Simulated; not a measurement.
**Ligand exchange: C3H7I + GeH2(CH3)(SH) → C3H8S + GeH2(CH3)I**

Species: C3H7I (1-iodopropane) `CCCI`, singlet; GeH2(CH3)(SH), singlet; C3H8S (1-propanethiol) `CCCS`, singlet; GeH2(CH3)I, singlet. The partners trade I for SH: C–I and Ge–SH bonds give way to C–SH and Ge–I.

Shapes, held fixed at every level: PBE0-D4/def2-TZVP. Flexible molecules stand in one conformer, not always the lowest. Programs: an electronic-structure code. Electronic energies: no zero-point or thermal term.

**Question.** Estimate ΔE of this reaction.

**Answer.** The highest level, CCSD(T)/def2-TZVPP, gives ΔE = -27.2 kJ/mol; the levels span -35.2 to -27.2. The column of differences is taken from that level and isn't an error. No measured value is set beside it here. For atoms past krypton def2 sets carry core potentials with scalar relativity. Relativity is left out for Ge unless named. Correlated rows may include outer-core shells of Ge, I, which these sets cover unevenly. Core time is wall time times threads, on shared x86 and Arm servers, and rough.

```
              level                    kind  ΔE (kJ/mol)  less CCSD(T)/def2-TZVPP core time (sum over the molecules)
B3LYP-D4/def2-TZVPP           global hybrid        -32.1                     -4.9                               57 s
 PBE0-D4/def2-TZVPP           global hybrid        -34.9                     -7.7                               37 s
 wB97M-V/def2-TZVPP  range-separated hybrid        -34.7                     -7.5                            2.3 min
 wB97X-V/def2-TZVPP  range-separated hybrid        -35.2                     -8.0                               91 s
  B2PLYP/def2-TZVPP           double hybrid        -31.4                     -4.2                               69 s
     MP2/def2-TZVPP     perturbation theory        -28.3                     -1.1                                  –
 CCSD(T)/def2-TZVPP   coupled cluster or CI        -27.2                      0.0                             21 min
```

Time and hardware: 28 timed runs behind this (inputs of 8 to 12 atoms) took 1.2 s to 3 min of wall time each (median 5.1 s), on 1 to 4 threads of various AMD EPYC, Arm Neoverse and Intel Xeon processors, plus one NVIDIA H100 GPU for one of the runs. For example: PBE0-D4/def2-TZVPP single point (4 runs, 8 to 12 atoms), 1.2 to 2.8 s each on 2 to 4 threads; PBE0-D4/def2-TZVP vibrational analysis (2 runs, 8 to 9 atoms), 53 to 91 s each on 2 to 4 threads. The times give a sense of scale, and aren't a controlled comparison. The hosts and some GPUs were shared, so the times are rough. The program was a development build.
